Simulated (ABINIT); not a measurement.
# Si3S (P31m) in ABINIT: further runs

The runs below take Si3S through single point, with LDA, PBEsol.

Everything below comes from runs of ABINIT 10.8.3 (patched build). Logs are shortened: lines on timing, memory, paths and dates and some standing lists are left out, and cuts for length are marked. The log counts tension as positive stress, the text compression.

## Step 1: Starting point

Symmetry: P31m, No. 157, trigonal system. Conventional cell: a = 3.782 Å, b = 3.782 Å, c = 6.195 Å, α = 90.00°, β = 90.00°, γ = 120.00°. Si (site symmetry m) has 1 S at 1.92 Å and 2 Si at 2.09 Å as nearest neighbours. Around S (site symmetry 3m) lie 3 Si at 1.92 Å.

The cell was built by a generator and needn't be a form met in nature.

## Step 2: Single point, LDA

run.abi reads:

```
# Pseudopotentials
pp_dirpath "./"
pseudos "Si.hgh, S.hgh"

# Structure
acell 3*1.0
rprim
     7.1463832381     0.0000000000     0.0000000000
    -3.5731916285     6.1889494342     0.0000000000
     0.0000000000     0.0000000000    11.7060443125
ntypat 2
znucl 14 16
natom 4
typat 1 1 1 2
xred
     0.3186794300     0.0000000000     0.6373158700
     0.0000000000     0.3186794300     0.6373158700
     0.6813205700     0.6813205700     0.6373158700
     0.0000000000     0.0000000000     0.8783203800

# Plane-wave basis
ecut 761.918815 eV

# k points
kptopt 1
ngkpt 6 6 4
nshiftk 1
shiftk 0.0 0.0 0.0

# Exchange and correlation
ixc 7

# Bands and occupations
nband 13
occopt 3
tsmear 0.05 eV

# SCF cycle
nstep 100
tolvrs 1.0e-10

# Output
iomode 3
prtwf 0
prtden 0
prteig 0
prtebands 0
```

Potentials or basis: HGH LDA.

Run with:

```console
> abinit run.abi > log 2>&1
```

run.abo:

```text
.Version 10.8.3 of ABINIT
 Symmetries : space group P3 1 m (#157); Bravais hP (primitive hexag.)
================================================================================
 Values of the parameters that define the memory need of the present run
     intxc =       0    ionmov =       0      iscf =       7    lmnmax =       3
     lnmax =       3     mgfft =      60  mpssoang =       2    mqgrid =    3001
     natom =       4  nloc_mem =       1    nspden =       1   nspinor =       1
    nsppol =       1      nsym =       6    n1xccc =       0    ntypat =       2
    occopt =       3   xclevel =       1
       mpw =        3688          nfft =       77760          nkpt =          24
================================================================================
================================================================================

--------------------------------------------------------------------------------
------------- Echo of variables that govern the present computation ------------
--------------------------------------------------------------------------------
 -outvars: echo values of preprocessed input variables --------
            acell      1.0000000000E+00  1.0000000000E+00  1.0000000000E+00 Bohr
              amu      2.80855000E+01  3.20660000E+01
             ecut      2.80000000E+01 Hartree
              ixc           7
         kptrlatt        6    0    0      0    6    0      0    0    4
          kptrlen      4.28782994E+01
            natom           4
            nband          13
            ngfft          36      36      60
             nkpt          24
            nstep         100
             nsym           6
           ntypat           2
           occopt           3
           prtden           0
        prtebands           0
           prteig           0
            prtwf           0
            rprim      7.1463832381E+00  0.0000000000E+00  0.0000000000E+00
                      -3.5731916285E+00  6.1889494342E+00  0.0000000000E+00
                       0.0000000000E+00  0.0000000000E+00  1.1706044312E+01
          spgroup         157
           tolvrs      1.00000000E-10
           tsmear      1.83746611E-03 Hartree
            typat      1  1  1  2
           xangst      1.2051510034E+00  0.0000000000E+00  3.9478989643E+00
                      -6.0257550332E-01  1.0436913852E+00  3.9478989643E+00
                       1.2882760686E+00  2.2313596126E+00  3.9478989643E+00
                       0.0000000000E+00  0.0000000000E+00  5.4408187239E+00
            xcart      2.2774053369E+00  0.0000000000E+00  7.4604478153E+00
                      -1.1387026715E+00  1.9722908780E+00  7.4604478153E+00
                       2.4344889442E+00  4.2166585562E+00  7.4604478153E+00
                       0.0000000000E+00  0.0000000000E+00  1.0281657289E+01
             xred      3.1867943000E-01  0.0000000000E+00  6.3731587000E-01
                       1.8960944468E-17  3.1867943000E-01  6.3731587000E-01
                       6.8132057000E-01  6.8132057000E-01  6.3731587000E-01
                       0.0000000000E+00  0.0000000000E+00  8.7832038000E-01
            znucl       14.00000   16.00000

================================================================================

[... 139 lines left out ...]

 cartesian forces (hartree/bohr) at end:
    1      0.12710104180275     0.00000000019407    -0.07726093035215
    2     -0.06355052090138     0.11007273086578    -0.07726093035215
    3     -0.06355052090138    -0.11007273105985    -0.07726093035215
    4      0.00000000000000     0.00000000000000     0.23178279105646
 frms,max,avg= 1.0003959E-01 2.3178279E-01   0.000E+00  0.000E+00  5.457E-08 h/b

 cartesian forces (eV/Angstrom) at end:
    1      6.53579835232478     0.00000000997961    -3.97291677654642
    2     -3.26789917616239     5.66016739772217    -3.97291677654642
    3     -3.26789917616239    -5.66016740770178    -3.97291677654642
    4      0.00000000000000     0.00000000000000    11.91875032963925
 frms,max,avg= 5.1442427E+00 1.1918750E+01   0.000E+00  0.000E+00  2.806E-06 e/A
 length scales=  1.000000000000  1.000000000000  1.000000000000 bohr
              =  0.529177210544  0.529177210544  0.529177210544 angstroms
 Fermi (or HOMO) energy (hartree) =   0.28824   Average Vxc (hartree)=  -0.31248
 Eigenvalues (hartree) for nkpt=  24  k points:
 kpt#   1, nband= 13, wtk=  0.00694, kpt=  0.0000  0.0000  0.0000 (reduced coord)
  -0.44298   -0.17835   -0.01011    0.00762    0.00762    0.09169    0.15098    0.16230
   0.16230    0.33907    0.34667    0.34667    0.37822
      occupation numbers for kpt#   1
   2.00000    2.00000    2.00000    2.00000    2.00000    2.00000    2.00000    2.00000
   2.00000    0.00000    0.00000    0.00000    0.00000
 prteigrs : prtvol=0 or 1, do not print more k-points.

--- !EnergyTerms
iteration_state     : {dtset: 1, }
comment             : Components of total free energy in Hartree
kinetic             :  1.05081764251842E+01
hartree             :  1.11183298501199E+01
xc                  : -6.41106288093380E+00
Ewald energy        : -1.20360289223471E+01
psp_core            : -5.53744823695041E-01
local_psp           : -2.92898657748859E+01
non_local_psp       :  4.79153589794800E+00
internal            : -2.18726602286098E+01
'-kT*entropy'       : -2.21183372354176E-04
total_energy        : -2.18728814119821E+01
total_energy_eV     : -5.95191424413984E+02
band_energy         : -1.27739294518237E-01
...

 Cartesian components of stress tensor (hartree/bohr^3)
  sigma(1 1)= -2.03208736E-03  sigma(3 2)=  0.00000000E+00
  sigma(2 2)= -2.03208735E-03  sigma(3 1)=  0.00000000E+00
  sigma(3 3)= -1.22138304E-03  sigma(2 1)= -4.73591885E-12

-Cartesian components of stress tensor (GPa)         [Pressure=  5.1835E+01 GPa]
- sigma(1 1)= -5.97860742E+01  sigma(3 2)=  0.00000000E+00
- sigma(2 2)= -5.97860740E+01  sigma(3 1)=  0.00000000E+00
- sigma(3 3)= -3.59343295E+01  sigma(2 1)= -1.39335543E-07

== END DATASET(S) ==============================================================
================================================================================

 -outvars: echo values of variables after computation  --------
            acell      1.0000000000E+00  1.0000000000E+00  1.0000000000E+00 Bohr
           etotal     -2.1872881412E+01
            fcart      1.2710104180E-01  1.9407249398E-10 -7.7260930352E-02
                      -6.3550520901E-02  1.1007273087E-01 -7.7260930352E-02
                      -6.3550520901E-02 -1.1007273106E-01 -7.7260930352E-02
                       6.9388939148E-18  6.9388939185E-18  2.3178279106E-01
            rprim      7.1463832381E+00  0.0000000000E+00  0.0000000000E+00
                      -3.5731916285E+00  6.1889494342E+00  0.0000000000E+00
                       0.0000000000E+00  0.0000000000E+00  1.1706044312E+01
           strten     -2.0320873582E-03 -2.0320873534E-03 -1.2213830357E-03
                       0.0000000000E+00  0.0000000000E+00 -4.7359188518E-12
           xangst      1.2051510034E+00  0.0000000000E+00  3.9478989643E+00
                      -6.0257550332E-01  1.0436913852E+00  3.9478989643E+00
                       1.2882760686E+00  2.2313596126E+00  3.9478989643E+00
                       0.0000000000E+00  0.0000000000E+00  5.4408187239E+00
             xred      3.1867943000E-01  0.0000000000E+00  6.3731587000E-01
                       1.8960944468E-17  3.1867943000E-01  6.3731587000E-01
                       6.8132057000E-01  6.8132057000E-01  6.3731587000E-01
                       0.0000000000E+00  0.0000000000E+00  8.7832038000E-01
 Calculation completed.
```

It took 37 s on 1 thread of Arm Neoverse V1, shared host; peak memory 0.08 GiB.

Results:

* Free energy: -595.1914 eV
* Pressure: 51.8 GPa
* Largest force: 11.919 eV/Å
* Band gap on the k mesh: none (metal or under the smearing width)
* Valence electrons inside the program's atomic spheres: Si 2.35; S 4.36

Forces on the atoms (eV/Å):
```
Si   6.536  0.000 -3.973
Si  -3.268  5.660 -3.973
Si  -3.268 -5.660 -3.973
S    0.000  0.000 11.919
```

Caveat: the pressure on the cell as given is tens of GPa; HGH potentials are hard and often keep d shells in the core, so these values are rough; forces of over 1 eV/Å show positions far from the minimum, so gaps and moduli don't describe the material at rest.

## Step 3: Single point, LDA (cell squeezed)

run.abi reads:

```
pp_dirpath "./"
pseudos "Si.LDA_PW-JTH.xml, S.LDA_PW-JTH.xml"

acell 3*1.0 Angstrom
rprim
     3.7305927880     0.0000000000     0.0000000000
    -1.8652963989     3.2307881281     0.0000000000
     0.0000000000     0.0000000000     6.1108511863
ntypat 2
znucl 14 16
natom 4
typat 1 1 1 2
xred
     0.3186794300     0.0000000000     0.6373158700
     0.0000000000     0.3186794300     0.6373158700
     0.6813205700     0.6813205700     0.6373158700
     0.0000000000     0.0000000000     0.8783203800
chkprim 0
chksymtnons 0
tolsym 1.0e-6

ecut 544.227725 eV
pawecutdg 40.0
pawovlp 30

kptopt 1
ngkpt 6 6 4
nshiftk 1
shiftk 0.0 0.0 0.0

ixc 7

nband 13
occopt 3
tsmear 0.00183747

nstep 100
tolvrs 1.0e-9

iomode 3
prtwf 0
prtden 0
prteig 0
prtebands 0
enunit 2
```

Potentials or basis: JTH PAW LDA v2.0.

Run with:

```console
> abinit run.abi > log 2>&1
```

Wall time 28 s (1 thread of Arm Neoverse V1, shared host); peak memory 0.1 GiB.

The run converged. Its results:

```yaml
Free_energy: -601.2725 eV
Pressure: 66.1 GPa
Largest_force: 14.484 eV/Å
Band_gap_on_the_k_mesh: none (metal or under the smearing width)
```

Forces on the atoms (eV/Å):
```
Si   7.638  0.000 -4.828
Si  -3.819  6.614 -4.828
Si  -3.819 -6.614 -4.828
S    0.000  0.000 14.484
```

Stress tensor (GPa, compression positive):
```
76.55  0.00  0.00
 0.00 76.55  0.00
 0.00  0.00 45.19
```

Levels at points of the mesh, in eV from the Fermi level:
```tsv
k point	band 6	band 7	band 8	band 9	band 10	band 11	band 12	band 13
(0.00, 0.00, 0.00)	-5.50	-3.83	-3.45	-3.45	1.45	1.87	1.87	2.49
(0.50, 0.00, 0.00)	-6.89	-4.61	-2.20	0.05	0.99	2.86	3.67	4.13
(0.00, 0.00, 0.50)	-5.12	-3.83	-3.45	-3.45	-0.14	1.81	1.81	2.80
(0.50, 0.00, 0.50)	-6.97	-4.34	-2.23	0.72	0.74	2.83	2.97	3.79
```

Caveat: the atomic spheres overlap.

## Step 4: Single point, PBEsol

run.abi reads:

```
# Pseudopotentials
pp_dirpath "./"
pseudos "Si.upf, S.upf"

# Structure
acell 3*1.0
rprim
     7.1463832381     0.0000000000     0.0000000000
    -3.5731916285     6.1889494342     0.0000000000
     0.0000000000     0.0000000000    11.7060443125
ntypat 2
znucl 14 16
natom 4
typat 1 1 1 2
xred
     0.3186794300     0.0000000000     0.6373158700
     0.0000000000     0.3186794300     0.6373158700
     0.6813205700     0.6813205700     0.6373158700
     0.0000000000     0.0000000000     0.8783203800

# Plane-wave basis
ecut 23.0

# k points
kptopt 1
ngkpt 6 6 4
nshiftk 1
shiftk 0.0 0.0 0.0

# Exchange and correlation
ixc -116133

# Bands and occupations
nband 13
occopt 3
tsmear 0.05 eV

# SCF cycle
nstep 100
tolvrs 1.0e-10

# Output
iomode 3
prtwf 0
prtden 0
prteig 0
prtebands 0
enunit 2
```

Potentials or basis: PseudoDojo NC SR PBEsol v0.4 stringent.

Run with:

```console
> abinit run.abi > log 2>&1
```

run.abo:

```text
.Version 10.8.3 of ABINIT
 Symmetries : space group P3 1 m (#157); Bravais hP (primitive hexag.)
================================================================================
 Values of the parameters that define the memory need of the present run
     intxc =       0    ionmov =       0      iscf =       7    lmnmax =       6
     lnmax =       6     mgfft =      54  mpssoang =       3    mqgrid =    3001
     natom =       4  nloc_mem =       1    nspden =       1   nspinor =       1
    nsppol =       1      nsym =       6    n1xccc =    2501    ntypat =       2
    occopt =       3   xclevel =       2
       mpw =        2772          nfft =       55296          nkpt =          24
================================================================================
================================================================================

--------------------------------------------------------------------------------
------------- Echo of variables that govern the present computation ------------
--------------------------------------------------------------------------------
 -outvars: echo values of preprocessed input variables --------
            acell      1.0000000000E+00  1.0000000000E+00  1.0000000000E+00 Bohr
              amu      2.80855000E+01  3.20660000E+01
             ecut      2.30000000E+01 Hartree
           enunit           2
              ixc     -116133
         kptrlatt        6    0    0      0    6    0      0    0    4
          kptrlen      4.28782994E+01
            natom           4
            nband          13
            ngfft          32      32      54
             nkpt          24
            nstep         100
             nsym           6
           ntypat           2
           occopt           3
           prtden           0
        prtebands           0
           prteig           0
            prtwf           0
            rprim      7.1463832381E+00  0.0000000000E+00  0.0000000000E+00
                      -3.5731916285E+00  6.1889494342E+00  0.0000000000E+00
                       0.0000000000E+00  0.0000000000E+00  1.1706044312E+01
          spgroup         157
           tolvrs      1.00000000E-10
           tsmear      1.83746611E-03 Hartree
            typat      1  1  1  2
           xangst      1.2051510034E+00  0.0000000000E+00  3.9478989643E+00
                      -6.0257550332E-01  1.0436913852E+00  3.9478989643E+00
                       1.2882760686E+00  2.2313596126E+00  3.9478989643E+00
                       0.0000000000E+00  0.0000000000E+00  5.4408187239E+00
[... 157 lines left out ...]
  -0.52971   -0.26514   -0.09628   -0.07883   -0.07883    0.00483    0.06519    0.07679
   0.07679    0.25398    0.26390    0.26390    0.29731
      occupation numbers for kpt#   1
   2.00000    2.00000    2.00000    2.00000    2.00000    2.00000    2.00000    2.00000
   2.00000    0.00000    0.00000    0.00000    0.00000
 prteigrs : prtvol=0 or 1, do not print more k-points.

 Fermi (or HOMO) energy (eV) =   5.57363   Average Vxc (eV)=  -8.60342
 Eigenvalues (   eV  ) for nkpt=  24  k points:
 kpt#   1, nband= 13, wtk=  0.00694, kpt=  0.0000  0.0000  0.0000 (reduced coord)
 -14.41419   -7.21474   -2.62001   -2.14496   -2.14496    0.13132    1.77382    2.08951
   2.08951    6.91108    7.18108    7.18108    8.09027
 prteigrs : prtvol=0 or 1, do not print more k-points.

--- !EnergyTerms
iteration_state     : {dtset: 1, }
comment             : Components of total free energy in Hartree
kinetic             :  1.02765556250313E+01
hartree             :  1.10933915168872E+01
xc                  : -8.38992809239075E+00
Ewald energy        : -1.20360289223471E+01
psp_core            :  1.12338654236970E+00
local_psp           : -2.90333836310180E+01
non_local_psp       :  3.55062842783066E+00
internal            : -2.34153785336371E+01
'-kT*entropy'       : -1.96790675255828E-04
total_energy        : -2.34155753243123E+01
total_energy_eV     : -6.37170264321724E+02
band_energy         : -1.68160371560808E+00
...

 Cartesian components of stress tensor (hartree/bohr^3)
  sigma(1 1)= -2.29661904E-03  sigma(3 2)=  0.00000000E+00
  sigma(2 2)= -2.29661904E-03  sigma(3 1)=  0.00000000E+00
  sigma(3 3)= -1.37882676E-03  sigma(2 1)= -1.93671572E-13

-Cartesian components of stress tensor (GPa)         [Pressure=  5.8568E+01 GPa]
- sigma(1 1)= -6.75688650E+01  sigma(3 2)=  0.00000000E+00
- sigma(2 2)= -6.75688650E+01  sigma(3 1)=  0.00000000E+00
- sigma(3 3)= -4.05664838E+01  sigma(2 1)= -5.69801438E-09

== END DATASET(S) ==============================================================
================================================================================

 -outvars: echo values of variables after computation  --------
            acell      1.0000000000E+00  1.0000000000E+00  1.0000000000E+00 Bohr
           etotal     -2.3415575324E+01
            fcart      1.3817022840E-01  2.1097420550E-10 -8.5577523460E-02
                      -6.9085114201E-02  1.1965892764E-01 -8.5577523460E-02
                      -6.9085114201E-02 -1.1965892785E-01 -8.5577523460E-02
                      -6.9388939039E-18 -6.9388938872E-18  2.5673257038E-01
            rprim      7.1463832381E+00  0.0000000000E+00  0.0000000000E+00
                      -3.5731916285E+00  6.1889494342E+00  0.0000000000E+00
                       0.0000000000E+00  0.0000000000E+00  1.1706044312E+01
           strten     -2.2966190419E-03 -2.2966190417E-03 -1.3788267573E-03
                       0.0000000000E+00  0.0000000000E+00 -1.9367157242E-13
           xangst      1.2051510034E+00  0.0000000000E+00  3.9478989643E+00
                      -6.0257550332E-01  1.0436913852E+00  3.9478989643E+00
                       1.2882760686E+00  2.2313596126E+00  3.9478989643E+00
                       0.0000000000E+00  0.0000000000E+00  5.4408187239E+00
             xred      3.1867943000E-01  0.0000000000E+00  6.3731587000E-01
                       1.5477072614E-17  3.1867943000E-01  6.3731587000E-01
                       6.8132057000E-01  6.8132057000E-01  6.3731587000E-01
                       0.0000000000E+00  0.0000000000E+00  8.7832038000E-01
 Calculation completed.
```

Run time: 29 s. Hardware: 1 thread of AMD EPYC 7R43 (Zen 3), shared host; peak memory 0.07 GiB.

Results:

```yaml
Free_energy: -637.1703 eV
Pressure: 58.6 GPa
Largest_force: 13.202 eV/Å
Band_gap_on_the_k_mesh: none (metal or under the smearing width)
Valence_electrons_inside_the_program's_atomic_spheres: Si 2.34; S 4.38
```

Forces on the atoms (eV/Å):
```
Si   7.105  0.000 -4.401
Si  -3.552  6.153 -4.401
Si  -3.552 -6.153 -4.401
S    0.000  0.000 13.202
```

Caveat: the pressure on the cell as given is tens of GPa; this functional lacks dispersion, which binds the layers, so the pressure and a relaxed spacing across them are unreliable; forces of over 1 eV/Å show positions far from the minimum, so gaps and moduli don't describe the material at rest.
